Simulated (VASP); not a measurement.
Crystal: Lu2Se3.

```xyz
5
Lattice="4.0506 0.0000 0.0000 -2.0253 3.5079 0.0000 0.0000 0.0000 10.6052" Properties=species:S:1:pos:R:3 pbc="T T T"
Lu    2.0253    1.1693    1.8579
Lu    0.0000    2.3386    8.7473
Se    2.0253    1.1693    7.3811
Se    0.0000    2.3386    3.2241
Se    0.0000    0.0000    0.0000
```

The cell was built by a generator and needn't be a form met in nature.

Program: VASP 6.6.1. Alike in all runs: task band structure; potentials or basis VASP PAW PBE potentials, release 64 (Lu, Se); no spin polarisation; cell as given; k mesh 6 × 6 × 3; cutoff (eV) 520; smearing fermi-dirac 0.05 eV.

Q: Order these runs on this cell by their band gap on the k mesh, lowest first.
A. level PBEsol
B. level r2SCAN
C. level BLYP

A: A (1.85 eV), C (2.00 eV), B (2.36 eV).

Caveats: spin-orbit coupling is left out, which moves the levels of the heavy elements.

A k mesh can miss the band edges.

Not every run made on this cell is shown here.

Time and hardware: 3 timed runs behind this (inputs of 5 atoms) needed 9.5 to 33 min of wall time each, on one MPI rank of Intel Xeon Platinum 8488C (Sapphire Rapids). The hosts were shared, so the times are rough.
